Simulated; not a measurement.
Computed with DFT PBE, scalar-relativistic, plane waves, PAW. Settings: cutoff 420 eV, Γ-centred meshes spaced at most about 0.3 Å⁻¹, and about 0.25 Å⁻¹ or finer for metals (2π included), Gaussian smearing. No spin polarisation.

These are static total energies at zero pressure.

Question: Order these relaxed structures of MgZr2N2 by energy, lowest first, with the energy over the lowest of them.
A.

Space group P3m1 (No. 156). a = 3.226 Å, b = 3.226 Å, c = 7.842 Å, α = 90.00°, β = 90.00°, γ = 120.00°
| atom | site | symmetry | x | y | z |
| --- | --- | --- | --- | --- | --- |
| Mg | 1a | 3m. | 0.0000 | 0.0000 | 0.9974 |
| Zr | 1c | 3m. | 0.6667 | 0.3333 | 0.6756 |
| Zr | 1b | 3m. | 0.3333 | 0.6667 | 0.3433 |
| N | 1b | 3m. | 0.3333 | 0.6667 | 0.8424 |
| N | 1a | 3m. | 0.0000 | 0.0000 | 0.5114 |

B.

Space group I4/mmm (No. 139). a = 4.333 Å, b = 4.333 Å, c = 9.968 Å, α = 90.00°, β = 90.00°, γ = 90.00°
```csv
atom,site,symmetry,x,y,z
Mg,2a,4/mmm,0.0000,0.0000,0.0000
Zr,4d,-4m2,0.0000,0.5000,0.2500
N,4e,4mm,0.5000,0.5000,0.2902
```

C.

Space group Cmmm (No. 65). a = 3.112 Å, b = 15.467 Å, c = 3.180 Å, α = 90.00°, β = 90.00°, γ = 90.00°
| atom | site | symmetry | x | y | z |
| --- | --- | --- | --- | --- | --- |
| Mg | 2a | mmm | 0.0000 | 0.0000 | 0.0000 |
| Zr | 4j | m2m | 0.5000 | 0.8501 | 0.5000 |
| N | 4i | m2m | 0.5000 | 0.6450 | 0.0000 |

Answer: A (0 meV/atom), C (289 meV/atom), B (365 meV/atom). Counting N atoms around Mg and Zr (those within 1.25 times the shortest such distance or 1.15 times the sum of covalent radii, 1.27 where that leaves under three; a slash parts the counts of unlike sites): A has Mg 3, Zr 3/6; C has Mg 2, Zr 4; B has Mg 2, Zr 4. All come from invented guesses. The lowest form computed isn't among them: it has space group I4/mmm (No. 139), 14.0 Å³/atom and lies 15 meV/atom below the best shown.

Cells relaxed within their symmetry can be saddle points. Some structure types and database cells were kept out of the candidates from the start, so a known form may be missing.
